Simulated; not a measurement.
# ZrP (WC-type structure)

Method: PBEsol, scalar-relativistic; no spin polarisation; PAW, 420 eV, 10×10×10 k-mesh, Gaussian smearing of 0.05 eV. The datasets are the program's generated set soft_2.

```
Zr P
1.0
     3.54063    0.00000    0.00000
    -1.77032    3.06628    0.00000
     0.00000    0.00000    3.38727
Zr P
1 1
Direct
  0.00000 0.00000 0.00000
  0.66667 0.33333 0.50000
```

The start was a prototype's sites filled with these elements. The Crystallography Open Database lists the compound in space group Fm-3m (rock salt), so this is a trial structure.

Cell and atoms are those of this level's equilibrium.

Path: Γ–M–K–Γ–A–L–H–A | L–M | H–K, with Γ = (0.000, 0.000, 0.000), M = (0.500, 0.000, 0.000), K = (0.333, 0.333, 0.000), A = (0.000, 0.000, 0.500), L = (0.500, 0.000, 0.500), H = (0.333, 0.333, 0.500) in reciprocal vectors of the calculation's cell.

Levels between -3 and 5 eV from the Fermi level at the path's named points:
| point | below E_F (eV) | above E_F (eV) |
| --- | --- | --- |
| Γ | -1.71 -1.71 -1.68 | 0.19 2.99 2.99 4.40 4.76 4.76 |
| M | -1.78 -1.39 -0.52 | 2.28 3.84 4.18 |
| K | -1.70 | 1.19 1.63 2.27 2.65 |
| A | -0.97 -0.97 | 0.56 0.56 3.48 3.48 3.98 |
| L | -2.56 | 0.37 3.72 4.42 4.70 |
| H | -1.65 | 0.57 3.72 4.76 |

(1) By these bands, is it a metal or an insulator, and if it has a gap, where are the band edges on this path?

Answer:

(1) A metal: bands cross the Fermi level.

With 17 valence electrons in the calculation's cell and no magnetic order, the bands, two electrons each, can't all be full or empty: band theory demands a metal. (Only strong correlation, outside this picture, could make a Mott insulator of it.) A formal count (Zr⁴⁺, P³⁻) leaves 1 electron a formula unit beyond the anions' closed shells. It goes into the bands above the anion p states, which fits the metal found.

It took roughly 40 core-seconds on a shared host.

Spin polarisation wasn't tried.
